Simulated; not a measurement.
Single points with r2SCAN, PAW, spin-restricted, at the geometries given.

Question: Which of them gave these results: gap on the mesh 1.83 eV, pressure -4.6 GPa, largest force 0.00 eV/Å, largest positive Bader charge +0.90 e?
A.
GaP (500 eV, 8×8×8 mesh on the cell that ran, as a rule the primitive one, fermi-dirac 0.1 eV)
```cif
data_structure
_symmetry_space_group_name_H-M 'F-43m'
_symmetry_Int_Tables_number 216
_cell_length_a 5.5622
_cell_length_b 5.5622
_cell_length_c 5.5622
_cell_angle_alpha 90.000
_cell_angle_beta 90.000
_cell_angle_gamma 90.000
_cell_volume 172.09
loop_
_atom_site_label
_atom_site_type_symbol
_atom_site_symmetry_multiplicity
_atom_site_Wyckoff_symbol
_atom_site_fract_x
_atom_site_fract_y
_atom_site_fract_z
_atom_site_occupancy
Ga1 Ga 4 a 0.00000 0.00000 0.00000 1
P1 P 4 d 0.25000 0.25000 0.75000 1
```
B.
KBr (500 eV, 5×5×2 mesh on the cell that ran, as a rule the primitive one, fermi-dirac 0.1 eV)
```
K Br
1.0
     2.35723    4.01643   -0.01860
    -4.65688   -0.03326    0.05580
    -0.15334    0.02950   12.48535
K Br
3 3
Direct
  0.98839 0.96074 0.43727
  0.94849 0.98378 0.76828
  0.00252 0.00847 0.08540
  0.64230 0.26327 0.60692
  0.70972 0.29797 0.93641
  0.64321 0.31358 0.26273
```
C.
BAs (500 eV, 9×9×9 mesh on the cell that ran, as a rule the primitive one, cold 0.0524 eV)
```
As B
1.0
     0.00000    2.41614    2.41614
     2.41614    0.00000    2.41614
     2.41614    2.41614    0.00000
As B
1 1
Direct
  0.25000 0.25000 0.25000
  0.00000 0.00000 0.00000
```

Answer: A. The others gave BAs: gap 1.46 eV, -4.0 GPa; KBr: gap 4.75 eV, -0.3 GPa.

Origins: BAs, a known structure type with other elements, at an estimated volume; GaP, a known structure type with other elements, at an estimated volume; KBr, a known structure type with other elements, at an estimated volume. Caveats for one or more cells: an odd or shifted mesh can miss the band edges, so this level's true gap may be smaller.

Run times: 3 timed runs behind this (inputs of 2 to 6 atoms) took 22 to 72 s of wall time each, on one thread (processor not recorded). The program was a development build.
